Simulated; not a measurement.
Input

```yaml
crystal:
  lattice:
    - [0.0, 4.817806206, 4.817806206]
    - [4.817806206, 0.0, 4.817806206]
    - [4.817806206, 4.817806206, 0.0]
  atoms:
    - { symbol: K, position: [0.125, 0.125, 0.125] }
    - { symbol: K, position: [0.875, 0.875, 0.875] }
hamiltonian:
  xc: pbe
  pseudopotentials:
    kind: paw
    paw:
      K: "pseudopotentials/K.paw"
basis:
  ecutwfc: 420
  fft_grid_basis: typed
kpoints:
  mp_grid: { grid: [9, 9, 9], shift: [0, 0, 0] }
magnetization:
  spin_polarized: false
scf:
  occupations: { method: fermi_dirac, width: 0.1 }
```

Output

```
Engine: dft, x86_64-unknown-linux-gnu
Pseudopotentials: kind: paw
Pseudopotential: K, paw, valence charge 9, recommended cutoff 420 eV (normal) 
Functional definition: PBE
  parameter kappa = 0.804
  parameter beta = 0.06672455060314922
  exchange = pbe_x(kappa = kappa, mu = beta*pi^2/3)
  correlation = pbe_c(beta = beta)
Crystal: 2 atoms, lattice volume = 223.655 Å³
Basis set: ecut = 420 eV, 4381 PW (Γ)
Bands: 13, of which v1, the nominal top of the filled ones, is band 9 counted from 1 (8 counted from 0)
Symmetry: 48 space group operations
Space group: Fd-3m (ITA 227), of the structure as read, at distance tolerance 6.1e-5 Å
k-points: 35 of 729
Non-local potential: K, projectors of the file, l = 0: 3, l = 1: 2, l = 2: 2
PAW form: soft (Blöchl's): semilocal exchange-correlation on the pseudo side does not see the compensation charge
PAW one-centre angular grid: K, 110 points (default); XC on 64 Gauss nodes
Initial density: superposition of atomic densities (neutral atoms: chi_scale 0, normalization atom), corrected by the library's trained network
Initial wavefunctions: pseudopotential atomic-orbital guess
Functional: x = pbe(κ = 0.804, μ = 0.2195149727645171), c = pbe(β = 0.06672455060314922)
SCF iter   1: F=—  HF=-3074.991441 eV  |F-HF|=—  |Δ(HF+E_count)|=         —  Δρ=1.19e-3  dr2=1.43e-2  ethr=1.77e-3  ⟨swp⟩=6.0  Hψ=2936  notcnv=0
SCF iter   2: F=—  HF=-3074.994620 eV  |F-HF|=—  |Δ(HF+E_count)|=   3.18e-3  Δρ=8.59e-4  dr2=1.03e-2  ethr=7.96e-5  ⟨swp⟩=1.2  Hψ=746  notcnv=0
SCF iter   3: F=—  HF=-3074.998547 eV  |F-HF|=—  |Δ(HF+E_count)|=   3.93e-3  Δρ=5.32e-4  dr2=4.36e-3  ethr=5.70e-5  ⟨swp⟩=2.0  Hψ=494  notcnv=0
SCF iter   4: F=—  HF=-3074.999323 eV  |F-HF|=—  |Δ(HF+E_count)|=   7.77e-4  Δρ=2.88e-4  dr2=1.22e-3  ethr=2.42e-5  ⟨swp⟩=2.0  Hψ=493  notcnv=0
SCF iter   5: F=—  HF=-3074.999598 eV  |F-HF|=—  |Δ(HF+E_count)|=   2.74e-4  Δρ=3.92e-5  dr2=1.17e-5  ethr=6.79e-6  ⟨swp⟩=2.0  Hψ=495  notcnv=0
SCF iter   6: F=—  HF=-3074.999559 eV  |F-HF|=—  |Δ(HF+E_count)|=   3.87e-5  Δρ=1.35e-5  dr2=6.96e-7  ethr=6.48e-8  ⟨swp⟩=2.0  Hψ=522  notcnv=0
SCF iter   7: F=-3074.999561 eV  HF=-3074.999561 eV  |F-HF|=8.14e-8  |Δ(HF+E_count)|=   1.90e-6  Δρ=2.24e-6  dr2=1.91e-8  ethr=5.56e-10  ⟨swp⟩=3.0  Hψ=955  notcnv=0
SCF 1 converged in 7 iterations: F = -3074.999561 eV  dr2 = 1.91e-8
SCF converged after 7 iterations
Free energy (F): -3074.999561 eV
Harris-Foulkes:  -3074.999561 eV  (|F-HF|=8.14e-8)
Internal energy: -3074.946123 eV  (E = F + TS)
E sigma→0 (E₀):  -3074.972842 eV
Entropy (-TS):   -0.053438 eV (-26.719 meV/atom)
Fermi energy:    0.416114 eV
--- Per-component energies (eV) ---
  E_band       = -317.149458
  E_kinetic    = 503.394894
  E_local      = -1780.204707  (includes V_loc(G=0)·N_el)
  E_nonlocal   = 26.204896
  E_hartree    = 658.172635
  E_xc         = -266.701984
  E_vxc        = -325.009881  (∫ρ·V_xc dr)
  E_paw        = -1563.750904  (= ΣΔE_a)
  E_vpaw       = -57.878022  (= ΣTr[D̂ρ^β])
  E_aug_tail   = -0.000007  (compensation charges beyond the density's cutoff)
  E_ewald      = -652.060947
  E_smearing   = -0.053438  (= −TS)
  E_closure    = -0.000000  (closes the sum)
  Σ components = -3074.999561   (vs F -3074.999561, Δ=0.00e0)
```

The run behind this (2 atoms in its input) took 5.7 s of wall time on one thread (processor not recorded). The program was a development build.
